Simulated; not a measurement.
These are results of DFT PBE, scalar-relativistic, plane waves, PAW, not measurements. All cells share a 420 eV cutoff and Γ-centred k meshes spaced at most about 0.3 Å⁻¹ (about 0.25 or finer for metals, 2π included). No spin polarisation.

These are static total energies at zero pressure.

Two relaxed structures of CdHg3O4:

A.

Space group P4/mmm (No. 123). a = 3.435 Å, b = 3.435 Å, c = 9.893 Å, α = 90.00°, β = 90.00°, γ = 90.00°
| atom | site | symmetry | x | y | z |
| --- | --- | --- | --- | --- | --- |
| Cd | 1d | 4/mmm | 0.5000 | 0.5000 | 0.5000 |
| Hg | 2g | 4mm | 0.0000 | 0.0000 | 0.7468 |
| Hg | 1c | 4/mmm | 0.5000 | 0.5000 | 0.0000 |
| O | 1b | 4/mmm | 0.0000 | 0.0000 | 0.5000 |
| O | 2h | 4mm | 0.5000 | 0.5000 | 0.2582 |
| O | 1a | 4/mmm | 0.0000 | 0.0000 | 0.0000 |

B.

Space group Pm-3m (No. 221). a = 4.887 Å, b = 4.887 Å, c = 4.887 Å, α = 90.00°, β = 90.00°, γ = 90.00°
```json
{"atom": "Cd", "site": "1a", "symmetry": "m-3m", "x": "0.0000", "y": "0.0000", "z": "0.0000"}
{"atom": "Hg", "site": "3c", "symmetry": "4/mm.m", "x": "0.5000", "y": "0.0000", "z": "0.5000"}
{"atom": "O", "site": "3d", "symmetry": "4/mm.m", "x": "0.0000", "y": "0.5000", "z": "0.0000"}
{"atom": "O", "site": "1b", "symmetry": "m-3m", "x": "0.5000", "y": "0.5000", "z": "0.5000"}
```

Question: Which placement of the atoms is lower in energy, and by how much?

Answer: They are level within the accuracy (under 1 meV/atom apart). The two share one framework of sites and differ in which element sits where. A has Cd and Hg ordered on rock salt sites, space group P4/mmm (No. 123), 14.6 Å³/atom and no gap on its mesh; B has Cd and Hg ordered on rock salt sites, space group Pm-3m (No. 221), 14.6 Å³/atom and no gap. Counting O atoms around Cd and Hg (those within 1.25 times the shortest such distance or 1.15 times the sum of covalent radii, 1.27 where that leaves under three; the shortest distance is added where it exceeds 1.18 times the sum of covalent radii), A and B both have Cd 6, Hg 6 from 2.4 Å. In A, Cd has 6 O at 2.39–2.43 Å; Hg on a site of symmetry 4mm has 6 O at 2.43–2.50 Å; O on a site of symmetry 4/mmm is surrounded by 4 Cd at 2.43 Å and 2 Hg at 2.44 Å; 3 more sites not described. In B, Cd has 6 O at 2.44 Å; around Hg lie 6 O at 2.44 Å; O on a site of symmetry 4/mmm is surrounded by 2 Cd at 2.44 Å and 4 Hg at 2.44 Å; 1 more site not described. Both come from invented guesses. Shaken at random and relaxed again, A came back. Shaken at random and relaxed again, B came back. The lowest form computed isn't among them: it has Cd and Hg ordered on rock salt sites, space group Cmmm (No. 65), 14.7 Å³/atom and lies 5 meV/atom below the best shown.

For metals, differences of a few meV/atom aren't resolved. These runs have no spin–orbit coupling, which can matter for Hg.
